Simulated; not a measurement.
From the elastic tensor of Na₂Te to moduli and sound speeds

These are results of DFT PBE, scalar-relativistic, plane waves, PAW, not measurements. Plane waves to 420 eV; Γ-centred k mesh 6×6×4; fixed occupations. No spin polarisation.

It takes space group Fm-3m (No. 225, cubic). Conventional cell: a = 7.331 Å, b = 7.331 Å, c = 7.331 Å, α = 90.00°, β = 90.00°, γ = 90.00°. Na (site symmetry -43m) has 4 Te at 3.17 to 3.18 Å as nearest neighbours. Around Te (site symmetry m-3m) lie 8 Na at 3.17 to 3.18 Å.

The cell was found by a structure search, and a cell as deposited in COD relaxes into it. Spin–orbit coupling is left out, which matters for heavy elements.

Relaxed-ion constants (GPa, on the Cartesian axes of the calculation):
C11 = 33.2, C12 = 12.2, C13 = 12.0, C15 = -0.4, C22 = 33.1, C23 = 12.2, C33 = 33.2, C35 = 0.4, C44 = 11.8, C55 = 11.7, C66 = 11.8 GPa; the others vanish.

Density 2.926 g/cm³; 6 atoms in 197.04 Å³.

With S = C⁻¹: B_V = (C11+C22+C33+2(C12+C13+C23))/9, G_V = (C11+C22+C33−C12−C13−C23+3(C44+C55+C66))/15, 1/B_R = S11+S22+S33+2(S12+S13+S23), 15/G_R = 4(S11+S22+S33−S12−S13−S23)+3(S44+S55+S66); Hill is their mean. Then v_l = √((B+4G/3)/ρ), v_t = √(G/ρ), v_m = [(2/v_t³+1/v_l³)/3]^(−1/3) and Θ = (ħ/k_B)·v_m·(6π²n/V)^(1/3) for n atoms in the volume V; E = 9BG/(3B+G), ν = (3B−2G)/(2(3B+G)) and A^U = 5G_V/G_R + B_V/B_R − 6.

```
Bulk modulus, Voigt / Reuss / Hill          : 19.1 / 19.1 / 19.1 GPa
Shear modulus, Voigt / Reuss / Hill         : 11.3 / 11.2 / 11.2 GPa
Young's modulus                             : 28 GPa
Poisson ratio                               : 0.254
Pugh ratio B/G                              : 1.70 (under 1.75, the rule of thumb for brittle)
Universal anisotropy index                  : 0.02
Longitudinal and transverse sound speeds    : 3415 and 1960 m/s
Debye temperature from the mean sound speed : 202 K
```

Time and hardware: the PBE elastic-constant run behind this (6 atoms in its input) took 22 min of wall time on one thread of Arm Neoverse V1, with a peak memory of 0.78 GiB. Launch command: `dft run input.yaml --threads 1 --pin off --max-ram 2560MiB --backend cpu --events-out ev --progress --plain --runs-dir out`. The host was shared, and the program was a development build.
